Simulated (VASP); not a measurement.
Mg2Sn in VASP 6.6.1, single-point calculation

INCAR

```
IBRION = -1
LASPH = .TRUE.
ENCUT = 520
SIGMA = 0.02
PREC = Accurate
NELECT = 18.5
GGA = PE
LCHARG = .FALSE.
EDIFF = 1E-7
LWAVE = .FALSE.
NSW = 0
ISMEAR = -1
NBANDS = 16
LREAL = .FALSE.
NELM = 120
IVDW = 12
ISIF = 2
```

KPOINTS

```
KPOINTS created by Atomic Simulation Environment
0
Gamma
6 6 6
0 0 0
```

POSCAR

```
Sn Mg
 1.0000000000000000
     0.0000000000000000    3.3799352820999999    3.2447378707999999
     3.3799352820999999    0.0000000000000000    3.2447378707999999
     3.3799352820999999    3.3799352820999999    0.0000000000000000
 Sn  Mg
   1   2
Cartesian
  0.0000000000000000  0.0000000000000000  0.0000000000000000
  1.6899676410499997  1.6899676410499997  1.6223689353999999
  5.0699029231499990  5.0699029231499990  4.8671068061999998
```

The recommended PBE PAW datasets give the neutral cell 18 valence electrons.

Command

```
mpirun -np 1 vasp_std
```

OSZICAR

```
N       E                     dE             d eps       ncg     rms          rms(c)
DAV:   1     0.988531949736E+02    0.98853E+02   -0.84526E+03   968   0.121E+03
DAV:   2     0.262558002708E+01   -0.96228E+02   -0.93805E+02  1008   0.309E+02
DAV:   3    -0.496150365687E+01   -0.75871E+01   -0.75611E+01  1232   0.756E+01
DAV:   4    -0.515291195137E+01   -0.19141E+00   -0.19138E+00  1192   0.130E+01
DAV:   5    -0.516023414391E+01   -0.73222E-02   -0.73221E-02  1440   0.224E+00    0.331E+00
DAV:   6    -0.496883143807E+01    0.19140E+00   -0.27237E-01  1216   0.234E+00    0.182E+00
DAV:   7    -0.490989739727E+01    0.58934E-01   -0.13264E-01  1176   0.262E+00    0.541E-01
DAV:   8    -0.490943012006E+01    0.46728E-03   -0.89476E-03  1360   0.106E+00    0.221E-01
DAV:   9    -0.490942871999E+01    0.14001E-05   -0.51592E-04  1152   0.151E-01    0.178E-02
DAV:  10    -0.490942337906E+01    0.53409E-05   -0.43539E-05  1320   0.730E-02    0.709E-03
DAV:  11    -0.490942613546E+01   -0.27564E-05   -0.25947E-05  1200   0.395E-02    0.470E-03
DAV:  12    -0.490942343093E+01    0.27045E-05   -0.82718E-06  1200   0.292E-02    0.146E-03
DAV:  13    -0.490942358010E+01   -0.14917E-06   -0.29171E-07  1224   0.518E-03    0.449E-04
DAV:  14    -0.490942362631E+01   -0.46205E-07   -0.22095E-08   592   0.116E-03
   1 F= -.58351249E+01 E0= -.58344163E+01  d E =-.141724E-02
```

Standard output (part)

```
POSCAR found type information on POSCAR SnMg
 POSCAR found :  2 types and       3 ions
 LDA part: xc-table for (Slater+PW92), standard interpolation
 POSCAR, INCAR and KPOINTS ok, starting setup
 WAVECAR not read
 entering main loop
 the old and the new charge density differ
    0.331E+00
```

From OUTCAR

```
k-points           NKPTS =     30   k-points in BZ     NKDIM =     30   number of bands    NBANDS=     16

   NELECT =      18.5000    total number of electrons

   dimension x,y,z NGX =    36 NGY =   36 NGZ =   36
   dimension x,y,z NGXF=    72 NGYF=   72 NGZF=   72

  energy-cutoff  :      520.00
  volume of cell :       74.14
      direct lattice vectors                 reciprocal lattice vectors
     0.000000000  3.379935282  3.244737871    -0.147931827  0.147931827  0.154095653
     3.379935282  0.000000000  3.244737871     0.147931827 -0.147931827  0.154095653
     3.379935282  3.379935282  0.000000000     0.147931827  0.147931827 -0.154095653

 k-points in reciprocal lattice and weights: KPOINTS created by Atomic Simulation Env
   0.00000000  0.00000000  0.00000000       0.005
   0.16666667  0.00000000  0.00000000       0.037
   0.33333333  0.00000000  0.00000000       0.037
   0.50000000  0.00000000  0.00000000       0.019
   0.16666667  0.16666667  0.00000000       0.009
   0.33333333  0.16666667  0.00000000       0.037
   0.50000000  0.16666667  0.00000000       0.037
  -0.33333333  0.16666667  0.00000000       0.037
   ...

 E-fermi :   5.1837

 k-point     1 :       0.0000    0.0000    0.0000
  band No.  band energies     occupation
      1     -16.5907      2.00000
      2     -16.5819      2.00000
      3     -16.5819      2.00000
      4     -16.5471      2.00000
      5     -16.5363      2.00000
      6      -4.8915      2.00000
      7       4.3622      2.00000
      8       4.3622      2.00000
      9       4.5313      2.00000
     10       5.9971      0.00000
     11       6.4836      0.00000
     12       6.7052      0.00000
     13       6.7052      0.00000
     14       8.7574      0.00000
     15       9.6895      0.00000
     16      10.0522      0.00000

 k-point     2 :       0.1667    0.0000    0.0000
  band No.  band energies     occupation
      1     -16.5901      2.00000
      2     -16.5812      2.00000
      3     -16.5808      2.00000
      4     -16.5468      2.00000
      5     -16.5362      2.00000
      6      -4.6579      2.00000
      7       2.5274      2.00000
      8       4.0309      2.00000
      9       4.1908      2.00000
     10       5.8928      0.00000
     11       7.0368      0.00000
     12       7.0884      0.00000
     13       8.0256      0.00000
     14       8.7256      0.00000
     15       8.8959      0.00000
     16       9.5751      0.00000

 k-point     3 :       0.3333    0.0000    0.0000
  band No.  band energies     occupation
      1     -16.5892      2.00000
      2     -16.5799      2.00000
      3     -16.5788      2.00000
      4     -16.5461      2.00000
      5     -16.5362      2.00000
      6      -4.0356      2.00000
      7       0.4367      2.00000
      8       3.5951      2.00000
      9       3.8287      2.00000
     10       5.3674      0.00020
     11       6.7823      0.00000
     12       7.0457      0.00000
     13       8.6889      0.00000
     14       9.5741      0.00000
     15       9.8363      0.00000
     16      10.3391      0.00000

 ...

  Total       3.93837     3.93837     5.00797     0.00000    -0.00000     0.00000
  in kB      85.11404    85.11404   108.22962     0.00000    -0.00000     0.00000
  external pressure =       92.82 kB  Pullay stress =        0.00 kB

 POSITION                                       TOTAL-FORCE (eV/Angst)
 -----------------------------------------------------------------------------------
      0.00000      0.00000      0.00000        -0.000000      0.000000      0.000000
      1.68997      1.68997      1.62237         0.000000     -0.000000      0.000000
      5.06990      5.06990      4.86711         0.000000     -0.000000     -0.000000
 -----------------------------------------------------------------------------------
    total drift:                               -0.000000      0.000000      0.000000

  FREE ENERGIE OF THE ION-ELECTRON SYSTEM (eV)
  ---------------------------------------------------
  free  energy   TOTEN  =        -5.8351249409 eV

  energy  without entropy=       -5.8337077058  energy(sigma->0) =       -5.83441632
```

It converged. Results: pressure 9.3 GPa.

The cell is charged and sits in a uniform background.

On sound settings PBE gives a gap of -0.48 eV on its mesh and a pressure of 2.9 GPa for the intended cell.

The run took about 30 s on one core of a shared host (Intel Xeon Platinum 8488C) and held 0.23 GiB at most.
